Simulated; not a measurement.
**CaS (Fm-3m): how far a G0W0 gap depends on its settings**

How well converged is a G0W0 gap of CaS in the rocksalt structure?

Program: the unnamed code. G0W0, plane waves. Calculated at 0 K for a non-magnetic cell.

## 1. Starting point

The cell was relaxed beforehand with r2SCAN.

Space group Fm-3m (No. 225), cubic; a = 5.696 Å in the conventional setting, 23.10 Å³ an atom. Near Ca stand 6 S at 2.85 Å; near S stand 6 Ca at 2.85 Å.

As a file:

```
Ca S
1.0
     0.00000    2.84795    2.84795
     2.84795    0.00000    2.84795
     2.84795    2.84795    0.00000
Ca S
1 1
Cartesian
  0.0000 0.0000 0.0000
  2.8479 2.8479 2.8479
```

## 2. From PBE, 60 empty bands, 80 eV, plasmon_pole_fit_frequency 5

input.yaml reads:

```yaml
crystal:
  lattice:
    - [0.0, 2.8479451031, 2.8479451031]
    - [2.8479451031, 0.0, 2.8479451031]
    - [2.8479451031, 2.8479451031, 0.0]
  atoms:
    - { symbol: Ca, position: [0.0, 0.0, 0.0] }
    - { symbol: S, position: [0.5, 0.5, 0.5] }
kpoints:
  mp_grid: { grid: [4, 4, 4] }
hamiltonian:
  xc: pbe
scf:
  occupations: { method: fixed }
gw:
  n_empty_bands: 60
  ecut_chi: 80
  qp_bands: [v1, c1]
  qp_kpoints: band_edges
  screening: { model: godby_needs }
  plasmon_pole_fit_frequency: 5
```

The run is started by

```
$ dft run input.yaml --threads 4 --pin off --max-ram 3686MiB --backend cpu --events-out ev --progress --plain --runs-dir out
```

Output:

```text
Warning: RAYON_NUM_THREADS=4 ignored (pool sized by the plan → 4); use --threads N
Engine: dft, aarch64-unknown-linux-gnu
Pseudopotentials: kind: paw
Pseudopotential: Ca, paw, valence charge 10, recommended cutoff 420 eV (normal), Ca.paw
Pseudopotential: S, paw, valence charge 6, recommended cutoff 420 eV (normal), S.paw
Functional definition: PBE
  parameter kappa = 0.804
  parameter beta = 0.06672455060314922
  exchange = pbe_x(kappa = kappa, mu = beta*pi^2/3)
  correlation = pbe_c(beta = beta)
Crystal: 2 atoms, lattice volume = 46.198 Å³
Basis set: ecut = 420 eV, 893 PW (Γ)
Bands: 12, of which v1, the nominal top of the filled ones, is band 8 counted from 1 (7 counted from 0)
Symmetry: 48 space group operations
Space group: Fm-3m (ITA 225), of the structure as read, at distance tolerance 3.6e-5 Å
k-points: 8 of 64
Non-local potential: Ca, projectors of the file, l = 0: 3, l = 1: 2, l = 2: 2
Non-local potential: S, projectors of the file, l = 0: 2, l = 1: 2, l = 2: 2
PAW form: soft (Blöchl's): semilocal exchange-correlation on the pseudo side does not see the compensation charge
PAW one-centre angular grid: Ca, 110 points (default); XC on 64 Gauss nodes
PAW one-centre angular grid: S, 110 points (default); XC on 64 Gauss nodes
Initial density: superposition of atomic densities (neutral atoms: chi_scale 0, normalization atom), corrected by the library's trained network
Initial wavefunctions: pseudopotential atomic-orbital guess
Functional: x = pbe(κ = 0.804, μ = 0.2195149727645171), c = pbe(β = 0.06672455060314922)
SCF iter   1: F=—  HF=-2723.250631 eV  |F-HF|=—  |Δ(HF+E_count)|=         —  Δρ=4.87e-4  dr2=1.57e-4  ethr=1.77e-3  ⟨swp⟩=5.0  Hψ=547  notcnv=0  defer=4
preconditioner: auto → none  [insulator: Δε(μ)=2.358 eV  Ē_g=16.324 eV  n_scr=14 (ndim 8)  ℏωp=20.4 eV  f_vac=0.000  ε∞_Penn≈2.6]
SCF iter   2: F=—  HF=-2723.250459 eV  |F-HF|=—  |Δ(HF+E_count)|=   1.72e-4  Δρ=4.54e-4  dr2=1.54e-4  ethr=9.83e-7  ⟨swp⟩=2.2  Hψ=246  notcnv=0  defer=13
SCF iter   3: F=—  HF=-2723.250417 eV  |F-HF|=—  |Δ(HF+E_count)|=   4.16e-5  Δρ=2.02e-4  dr2=2.22e-5  ethr=9.63e-7  ⟨swp⟩=2.1  Hψ=136  notcnv=0  defer=10
SCF iter   4: F=—  HF=-2723.250437 eV  |F-HF|=—  |Δ(HF+E_count)|=   2.00e-5  Δρ=7.68e-5  dr2=4.58e-6  ethr=1.39e-7  ⟨swp⟩=2.0  Hψ=174  notcnv=0  defer=12
SCF iter   5: F=—  HF=-2723.250437 eV  |F-HF|=—  |Δ(HF+E_count)|=   3.50e-9  Δρ=4.13e-5  dr2=1.39e-6  ethr=2.86e-8  ⟨swp⟩=2.2  Hψ=129  notcnv=0  defer=8
SCF iter   6: F=—  HF=-2723.250437 eV  |F-HF|=—  |Δ(HF+E_count)|=   2.40e-7  Δρ=2.18e-5  dr2=3.85e-7  ethr=8.71e-9  ⟨swp⟩=1.9  Hψ=109  notcnv=0  defer=6
SCF iter   7: F=-2723.250437 eV  HF=-2723.250437 eV  |F-HF|=6.20e-8  |Δ(HF+E_count)|=   1.05e-7  Δρ=9.54e-6  dr2=7.34e-8  ethr=6.25e-10  ⟨swp⟩=3.6  Hψ=447  notcnv=0
SCF 1 converged in 7 iterations: F = -2723.250437 eV  dr2 = 7.34e-8
NSCF: frozen V_eff on 8 k-points
G₀W₀ screening: q 1/8
G₀W₀ screening: q 2/8 (q-point 5)
G₀W₀ screening: q 3/8 (q-point 6)
G₀W₀ screening: q 4/8 (q-point 2)
G₀W₀ screening: q 5/8 (q-point 4)
G₀W₀ screening: q 6/8 (q-point 8)
G₀W₀ screening: q 7/8 (q-point 3)
G₀W₀ screening: q 8/8 (q-point 7)
G₀W₀ self-energy: k 1/3
G₀W₀ self-energy: k 2/3
G₀W₀ self-energy: k 3/3
NSCF: frozen V_eff on 1 k-points
SCF converged after 7 iterations
Free energy (F): -2723.250437 eV
Harris-Foulkes:  -2723.250437 eV  (|F-HF|=6.20e-8)
Internal energy: -2723.250437 eV  (E = F + TS)
E sigma→0 (E₀):  -2723.250437 eV
Fermi energy:    5.973710 eV
--- Per-component energies (eV) ---
  E_band       = -134.663292
  E_kinetic    = 386.617224
  E_local      = -824.030215  (includes V_loc(G=0)·N_el)
  E_nonlocal   = 91.663056
  E_hartree    = 270.708707
  E_xc         = -236.064326
  E_vxc        = -260.876810  (∫ρ·V_xc dr)
  E_paw        = -1458.669259  (= ΣΔE_a)
  E_vpaw       = -69.457474  (= ΣTr[D̂ρ^β])
  E_aug_tail   = -0.000004  (compensation charges beyond the density's cutoff)
  E_ewald      = -953.475620
  E_smearing   = -0.000000  (= −TS)
  E_closure    = -0.000000  (closes the sum)
  Σ components = -2723.250437   (vs F -2723.250437, Δ=0.00e0)
--- Band table (eV; the first three rows and the last of 8) ---
  k-point 0: bands = ["-33.2524", "-14.2309", "-14.2309", "-14.2309", "-5.3437", "5.9737", "5.9737", "5.9737", "10.1213", "10.1282", "10.1282", "10.1282"]
  k-point 1: bands = ["-33.2467", "-14.3150", "-14.2374", "-14.2374", "-4.9649", "4.1528", "5.3080", "5.3080", "10.2501", "10.9323", "10.9323", "12.1335"]
  k-point 2: bands = ["-33.2411", "-14.3961", "-14.2439", "-14.2439", "-4.5378", "2.8853", "4.8213", "4.8213", "11.1811", "12.0245", "12.1554", "12.1554"]
  k-point 7: bands = ["-33.2375", "-14.3157", "-14.3157", "-14.2890", "-4.6058", "4.1933", "4.1933", "4.4276", "10.7893", "10.7893", "11.9542", "12.3813"]
--- G₀W₀: ω_p = 5.0000 eV, 64 q-points, 60 empty bands' worth ---
  eigenvalues of the whole cell's RPA ε∞ on this k-mesh (on a slab, of 1 + 4πα/V) = 5.0339, 5.0339, 5.0339; static W/v taken at q = 0 is 0.198653
  GN-PPA: 87194/377125 pairs with Re ω̃² < 0 across q-mesh
  bands read: the sum over 68 bands ends inside a degenerate multiplet in 2 slots, whose members it reads at an even weight; the widest, k=0: bands 68 to 69 (counted from 1) at 1/2 each
  gw.qp_kpoints: band_edges: 3 of 8 stored k-points solved, in 1 pass; an edge of the gap read off the rows below is read off those points alone
    valence top: of the k-points left out ik 1 came nearest to being solved in a further pass, in band 8 (counted from 1, as in the quasiparticle table): it holds the edge there only if its correction is more favourable than any solved in that band by at least 0.666 eV; those differ by 0.104 eV
    conduction bottom: of the k-points left out ik 4 came nearest to being solved in a further pass, in band 9 (counted from 1, as in the quasiparticle table): it holds the edge there only if its correction is more favourable than any solved in that band by at least 1.032 eV; those differ by 0.569 eV
    ik  band        ε_KS         Σx   Σc(E_QP)       V_xc       Z   E_QP_lin       E_QP  E_QP is
     0     8      5.9737   -18.1527     2.4386   -15.1641  0.7545     5.4203     5.4238  root
     0     9     10.1213    -6.6069    -3.8135   -11.0599  0.7864    10.7650    10.7608  root
     3     8      5.4417   -17.7406     2.5467   -14.5961  0.7518     4.8397     4.8440  root
     3     9      9.0767    -5.8743    -4.0866   -11.1696  0.7842    10.3032    10.2854  root
     6     8      5.1671   -17.8464     2.7069   -14.4852  0.7491     4.5073     4.5128  root
     6     9      8.3289    -5.6464    -3.7898   -10.4974  0.7884     9.4026     9.3902  root
```

It took 3 s on 4 threads of Arm Neoverse N1, shared host; peak memory 0.28 GiB.

On its 4×4×4 mesh the gap goes from 2.36 eV (PBE) to 3.97 eV, a shift of +1.61 eV, with 60 empty bands and a screening cutoff of 80 eV. The renormalisation factors Z of the two edge bands lie between 0.75 and 0.79.

## 3. From HSE06, 15 empty bands, 60 eV

Edit input.yaml of step 2 so:

```diff
@@ -11,3 +11,3 @@
 hamiltonian:
-  xc: pbe
+  xc: hse06
 scf:
@@ -15,7 +15,6 @@
 gw:
-  n_empty_bands: 60
-  ecut_chi: 80
+  n_empty_bands: 15
+  ecut_chi: 60
   qp_bands: [v1, c1]
   qp_kpoints: band_edges
-  screening: { model: godby_needs }
-  plasmon_pole_fit_frequency: 5
+  screening: { model: contour_deformation }
```

The run is started by

```
$ dft run input.yaml --threads 4 --pin off --max-ram 3686MiB --backend cpu --events-out ev --progress --plain --runs-dir out
```

Output:

```text
Warning: RAYON_NUM_THREADS=4 ignored (pool sized by the plan → 4); use --threads N
Engine: dft, aarch64-unknown-linux-gnu
Pseudopotentials: kind: paw
Pseudopotential: Ca, paw, valence charge 10, recommended cutoff 420 eV (normal), Ca.paw
Pseudopotential: S, paw, valence charge 6, recommended cutoff 420 eV (normal), S.paw
Functional definition: HSE06
  parameter a = 0.25
  parameter omega = 0.11/bohr
  exchange = pbe_x - a*pbe_x_sr(omega) + a*exact_x_sr(omega)
  correlation = pbe_c
davidson cushion auto → on  (no smearing: the cushion is to keep the highest requested band from converging to the state above it; pin scf.eigensolver.cushion to override)
Crystal: 2 atoms, lattice volume = 46.198 Å³
Basis set: ecut = 420 eV, 893 PW (Γ)
Bands: 12, of which v1, the nominal top of the filled ones, is band 8 counted from 1 (7 counted from 0)
Symmetry: 48 space group operations
Space group: Fm-3m (ITA 225), of the structure as read, at distance tolerance 3.6e-5 Å
k-points: 8 of 64
Non-local potential: Ca, projectors of the file, l = 0: 3, l = 1: 2, l = 2: 2
Non-local potential: S, projectors of the file, l = 0: 2, l = 1: 2, l = 2: 2
PAW form: soft (Blöchl's): semilocal exchange-correlation on the pseudo side does not see the compensation charge
PAW frozen core: Ca, regenerated for the run's functional, and the local potential with it (the file was generated under x = pbe(κ = 0.804, μ = 0.2195149727645171), c = pbe(β = 0.06672455060314922))
PAW frozen core: S, regenerated for the run's functional, and the local potential with it (the file was generated under x = pbe(κ = 0.804, μ = 0.2195149727645171), c = pbe(β = 0.06672455060314922))
PAW one-centre angular grid: Ca, 110 points (default); XC on 64 Gauss nodes
PAW one-centre angular grid: S, 110 points (default); XC on 64 Gauss nodes
Initial density: superposition of atomic densities (neutral atoms: chi_scale 0, normalization atom), corrected by the library's trained network
Initial wavefunctions: pseudopotential atomic-orbital guess
Functional: x = pbe(κ = 0.804, μ = 0.2195149727645171), c = pbe(β = 0.06672455060314922), warm-up for x = pbe(κ = 0.804, μ = 0.2195149727645171) + 0.25 (exact − pbe) at short range (hse, ω = 0.20786987370883472 Å⁻¹), c = pbe(β = 0.06672455060314922); HSE06 as pw.x's `hse` composes it (authors' and Libxc's form: `xc: wpbeh`)
SCF iter   1: F=—  HF=-2723.248948 eV  |F-HF|=—  |Δ(HF+E_count)|=         —  Δρ=4.93e-4  dr2=1.05e-4  ethr=1.77e-3  ⟨swp⟩=2.1  Hψ=778  notcnv=0
preconditioner: auto → none  [insulator: Δε(μ)=2.346 eV  Ē_g=16.321 eV  n_scr=14 (ndim 8)  ℏωp=20.4 eV  f_vac=0.000]
iter 2 solved again at ethr=3.56e-8 eV; its pass at ethr=6.58e-7 eV (dr2=5.70e-6 eV) is discarded
SCF iter   2: F=-2723.248990 eV  HF=-2723.248962 eV  |F-HF|=2.74e-5  |Δ(HF+E_count)|=   1.46e-5  Δρ=1.41e-4  dr2=5.71e-6  ethr=3.56e-8  ⟨swp⟩=2.4  Hψ=588  notcnv=0  defer=2
SCF 1 stopped early in 2 iterations: F = -2723.248990 eV  dr2 = 5.71e-6
Initial density: handed on by an earlier stage of this run
Initial wavefunctions: those handed on with the density
Functional: x = pbe(κ = 0.804, μ = 0.2195149727645171) + 0.25 (exact − pbe) at short range (hse, ω = 0.20786987370883472 Å⁻¹), c = pbe(β = 0.06672455060314922); HSE06 as pw.x's `hse` composes it (authors' and Libxc's form: `xc: wpbeh`)
Exchange kernel: α = 0.2500, screened, ω = 0.2079 Å⁻¹, Wigner–Seitz truncation, v(0) = 1027.8475 eV·Å³, q-mesh 4×4×4, nearest image of the exchange supercell L = 16.11 Å, pair-density grid 15×15×15, without the augmentation charges, whose exchange is taken in its separable form by FFT convolution over the k-point mesh (sized by the pseudopotential files, 24×24×24 at the most), smooth part of the exact exchange by density-matrix convolution
Frozen-core exchange: fock
SCF iter   1: F=—  HF=-2724.794224 eV  |F-HF|=—  |Δ(HF+E_count)|=         —  Δρ=3.85e-3  dr2=1.19e-2  ethr=3.57e-7  ⟨swp⟩=9.5  Hψ=628  notcnv=0
preconditioner: auto → none  [insulator: Δε(μ)=3.478 eV  Ē_g=11.194 eV  n_scr=14 (ndim 8)  ℏωp=15.5 eV  f_vac=0.000]
SCF iter   2: F=—  HF=-2724.789325 eV  |F-HF|=—  |Δ(HF+E_count)|=   4.90e-3  Δρ=1.65e-3  dr2=1.25e-3  ethr=3.57e-7  ⟨swp⟩=6.9  Hψ=464  notcnv=0  defer=7
SCF iter   3: F=—  HF=-2724.794089 eV  |F-HF|=—  |Δ(HF+E_count)|=   4.76e-3  Δρ=9.35e-4  dr2=4.70e-4  ethr=3.57e-7  ⟨swp⟩=5.4  Hψ=396  notcnv=0
SCF iter   4: F=—  HF=-2724.793912 eV  |F-HF|=—  |Δ(HF+E_count)|=   1.78e-4  Δρ=2.95e-4  dr2=3.65e-5  ethr=3.57e-7  ⟨swp⟩=4.9  Hψ=340  notcnv=0  defer=1
SCF iter   5: F=—  HF=-2724.793904 eV  |F-HF|=—  |Δ(HF+E_count)|=   7.52e-6  Δρ=1.93e-5  dr2=8.77e-6  ethr=1.74e-7  ⟨swp⟩=3.1  Hψ=237  notcnv=0
SCF iter   6: F=—  HF=-2724.794030 eV  |F-HF|=—  |Δ(HF+E_count)|=   1.25e-4  Δρ=1.12e-4  dr2=1.13e-5  ethr=4.28e-10  ⟨swp⟩=7.5  Hψ=507  notcnv=0  defer=3
SCF iter   7: F=-2724.794025 eV  HF=-2724.794025 eV  |F-HF|=2.34e-8  |Δ(HF+E_count)|=   4.38e-6  Δρ=1.56e-5  dr2=1.40e-7  ethr=4.28e-10  ⟨swp⟩=5.4  Hψ=427  notcnv=0
SCF 2 stopped early in 7 iterations: F = -2724.794025 eV  dr2 = 1.40e-7
hybrid outer 1: dexx = +5.883e-3 eV, tail = 8.44e-6 eV
Exchange kernel: α = 0.2500, screened, ω = 0.2079 Å⁻¹, Wigner–Seitz truncation, v(0) = 1027.8475 eV·Å³, q-mesh 4×4×4, nearest image of the exchange supercell L = 16.11 Å, pair-density grid 15×15×15, without the augmentation charges, whose exchange is taken in its separable form by FFT convolution over the k-point mesh (sized by the pseudopotential files, 24×24×24 at the most), smooth part of the exact exchange by density-matrix convolution
Frozen-core exchange: fock
SCF iter   1: F=—  HF=-2724.794015 eV  |F-HF|=—  |Δ(HF+E_count)|=         —  Δρ=3.66e-5  dr2=5.21e-7  ethr=2.64e-7  ⟨swp⟩=3.8  Hψ=268  notcnv=0
preconditioner: auto → none  [insulator: Δε(μ)=3.412 eV  Ē_g=11.072 eV  n_scr=14 (ndim 8)  ℏωp=15.5 eV  f_vac=0.000]
iter 2 solved again at ethr=1.01e-10 eV; its pass at ethr=2.39e-9 eV (dr2=1.62e-8 eV) is discarded
SCF iter   2: F=-2724.794014 eV  HF=-2724.794014 eV  |F-HF|=9.64e-10  |Δ(HF+E_count)|=   1.52e-7  Δρ=1.37e-5  dr2=2.80e-8  ethr=1.01e-10  ⟨swp⟩=2.8  Hψ=537  notcnv=0
SCF 3 converged in 2 iterations: F = -2724.794014 eV  dr2 = 2.80e-8
hybrid outer 2: dexx = +1.109e-7 eV, tail = 6.96e-8 eV, Δε = 8.82e-4 eV (about 9.28e-5 eV left of the loop's levels)
the search or the solves at the SCF's close seem to have found levels that the self-consistency loop had missed (the run counts 1). By its estimate they hold under 1e-12 electrons; where the run keeps them, the occupations were computed again with them
NSCF: frozen V_eff on 8 k-points
Exchange-term sweep: 0 of 8 (spin, k) points
Exchange-term sweep: 1 of 8 (spin, k) points
Exchange-term sweep: 2 of 8 (spin, k) points
Exchange-term sweep: 3 of 8 (spin, k) points
Exchange-term sweep: 4 of 8 (spin, k) points
Exchange-term sweep: 5 of 8 (spin, k) points
Exchange-term sweep: 6 of 8 (spin, k) points
Exchange-term sweep: 7 of 8 (spin, k) points
Exchange-term sweep: 8 of 8 (spin, k) points
G₀W₀ screening: q 1/8
G₀W₀ screening: q 2/8 (q-point 5)
G₀W₀ screening: q 3/8 (q-point 6)
G₀W₀ screening: q 4/8 (q-point 2)
G₀W₀ screening: q 5/8 (q-point 4)
G₀W₀ screening: q 6/8 (q-point 8)
G₀W₀ screening: q 7/8 (q-point 3)
G₀W₀ screening: q 8/8 (q-point 7)
G₀W₀ self-energy: k 1/3
G₀W₀ self-energy: k 2/3
G₀W₀ self-energy: k 3/3
NSCF: frozen V_eff on 1 k-points
hybrid SCF converged: 2 outer / 9 inner (+2 warm-up), last move |dexx| = 1.11e-7 eV, tail = 6.96e-8 eV
Stability not checked: this state was not tested for a lower state beside it, because the functional holds exact exchange (a hybrid, or Hartree-Fock), whose exchange loop this test does not read (fock_operator; see scf.lower_state_search)
Free energy (F): -2724.794015 eV
Frozen-core exchange: fock
Harris-Foulkes:  -2724.794015 eV  (|F-HF|=9.64e-10)
Internal energy: -2724.794015 eV  (E = F + TS)
E sigma→0 (E₀):  -2724.794015 eV
Fermi energy:    5.338885 eV
--- Per-component energies (eV) ---
  E_band       = -162.760642
  E_kinetic    = 386.298272
  E_local      = -821.785233  (includes V_loc(G=0)·N_el)
  E_nonlocal   = 91.152906
  E_hartree    = 269.476493
  E_xc         = -189.002683
  E_vxc        = -207.749905  (∫ρ·V_xc dr)
  E_exx        = -40.175863  (= α·E_x^exact, valence–valence)
  E_paw        = -1467.036710  (= ΣΔE_a)
  E_vpaw       = -69.278153  (= ΣTr[D̂ρ^β])
  E_aug_tail   = -0.000004  (compensation charges beyond the density's cutoff)
  E_ewald      = -953.475620
  E_core_change = -0.245574  (= ΣΔE_core)
  E_smearing   = -0.000000  (= −TS)
  E_closure    = -0.000000  (closes the sum)
  Σ components = -2724.794015   (vs F -2724.794015, Δ=0.00e0)
--- Band table (eV; the first three rows and the last of 8) ---
  k-point 0: bands = ["-36.8659", "-16.3684", "-16.3684", "-16.3684", "-7.1539", "5.3389", "5.3389", "5.3389", "10.5214", "10.8149"]
  k-point 1: bands = ["-36.8599", "-16.4620", "-16.3739", "-16.3739", "-6.7288", "3.3829", "4.6519", "4.6519", "10.7948", "11.7236"]
  k-point 2: bands = ["-36.8539", "-16.5520", "-16.3793", "-16.3793", "-6.2477", "1.9651", "4.1259", "4.1259", "11.5168", "12.9872"]
  k-point 7: bands = ["-36.8499", "-16.4610", "-16.4610", "-16.4312", "-6.3199", "3.3780", "3.3780", "3.6680", "11.4789", "11.4789"]
  guard bands above this table: 2 of the run's 12 bands. The solve was not asked for them (output.publish_guard_bands: true or output.eigenvalues: true publishes all)
--- G₀W₀: contour deformation, 5 samples at zero and on the imaginary axis and 1 off it, 64 q-points, 15 empty bands' worth ---
  eigenvalues of the whole cell's RPA ε∞ on this k-mesh (on a slab, of 1 + 4πα/V) = 3.9735, 3.9735, 3.9735; static W/v taken at q = 0 is 0.251666
  bands read: the sum over 23 bands ends inside a degenerate multiplet in 2 slots, whose members it reads at an even weight; the widest, k=1: bands 23 to 24 (counted from 1) at 1/2 each
  gw.qp_kpoints: band_edges: 3 of 8 stored k-points solved, in 1 pass; an edge of the gap read off the rows below is read off those points alone
    valence top: of the k-points left out ik 1 came nearest to being solved in a further pass, in band 8 (counted from 1, as in the quasiparticle table): it holds the edge there only if its correction is more favourable than any solved in that band by at least 0.687 eV; those differ by 0.115 eV
    conduction bottom: of the k-points left out ik 4 came nearest to being solved in a further pass, in band 9 (counted from 1, as in the quasiparticle table): it holds the edge there only if its correction is more favourable than any solved in that band by at least 1.203 eV; those differ by 0.495 eV
    ik  band        ε_KS         Σx   Σc(E_QP)       V_xc       Z   E_QP_lin       E_QP  E_QP is
     0     8      5.3389   -18.1749     2.6422   -15.7888  0.8063     5.5943     5.5949  root
     0     9     10.5214    -6.4629    -3.2362   -10.5744  0.8369    11.4042    11.3968  root
     3     8      4.7596   -17.7969     2.6948   -15.2904  0.8033     4.9477     4.9480  root
     3     9      9.5898    -5.4554    -3.2007   -10.0262  0.8354    10.9795    10.9598  root
     6     8      4.4332   -17.8643     2.7960   -15.2090  0.8005     4.5737     4.5739  root
     6     9      8.7503    -5.2687    -3.0190    -9.5368  0.8391    10.0142     9.9994  root
```

It took 14 s on 4 threads of Arm Neoverse N1, shared host; peak memory 0.55 GiB.

With 15 empty bands and 60 eV for the screening, the 4×4×4 mesh shows 3.41 eV for HSE06 and 4.40 eV for the quasiparticles (+0.99 eV). The renormalisation factors Z of the two edge bands lie between 0.80 and 0.84.

[end of part 1 of 2]
